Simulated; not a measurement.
Recipe of this trial structure of TiPd: ordered superstructure of hcp (P-6m2, No. 187) (sublattice all; occupants of the shared sites, in ratio, Pd: 1, Ti: 1). Its size is a rough estimate.

```cif
data_structure
_symmetry_space_group_name_H-M 'P-6m2'
_symmetry_Int_Tables_number 187
_cell_length_a 2.8111
_cell_length_b 2.8111
_cell_length_c 4.5904
_cell_angle_alpha 90.000
_cell_angle_beta 90.000
_cell_angle_gamma 120.000
_cell_volume 31.41
loop_
_atom_site_label
_atom_site_type_symbol
_atom_site_symmetry_multiplicity
_atom_site_Wyckoff_symbol
_atom_site_fract_x
_atom_site_fract_y
_atom_site_fract_z
_atom_site_occupancy
Ti1 Ti 1 f 0.66667 0.33333 0.50000 1
Pd1 Pd 1 c 0.33333 0.66667 0.00000 1
```

Theory: DFT PBE, scalar-relativistic, plane waves, PAW. Cutoff 420 eV, Gaussian smearing, Γ-centred meshes. Cell and atoms relax on a converged mesh. In metals the finer mesh still leaves noise of several meV/atom or more. The steps can't lower the symmetry of their start. No spin polarisation in the relaxation; trial moments died out in a coarse test.

A guess keeps its type if space group and coordination stay and the shape of the cell changes little (axis ratios within about 15 %, angles within 6°); the volume may change.

Question: Will the relaxed cell still be of the starting type?

Answer: It keeps its type. The symmetry stays P-6m2 (No. 187). The volume per atom grows by 1.2 %, from 15.7 to 15.9 Å³. The shortest distance goes from 2.81 Å (Ti–Pd, Pd–Pd and Ti–Ti) to 2.75 Å (Ti–Pd). The ratio c/a of the conventional cell changes by a factor of 0.92. Counting neighbours within 15 % of an atom's shortest distance, the start has Pd 12, Ti 12 and the end Pd 12, Ti 12.

Energies over the elements count from the elements' standard structures at the same level, with no fitted energy shifts.

Question: At what energy does it end?

Answer: −0.35 eV/atom. A negative formation energy is needed for stability but isn't enough: competing phases decide.

The last run used a 24×24×12 mesh (in the run's order of axes) for its 2-atom cell and Gaussian smearing of 0.10 eV. Symmetry constrained the relaxation, so the result can be a saddle point.

Wall times with 2 atoms in the input, where recorded: PBE single point (2 runs), 2.5 to 13 s each; PBE cell relaxation, 5 min. They ran on one thread of Arm Neoverse N1. Launch command: `dft run input.yaml --threads 1 --pin off --max-ram 2560MiB --backend cpu --events-out ev --progress --plain --runs-dir out`. Each time covers all that its run computed. The hosts were shared, and the program was a development build.
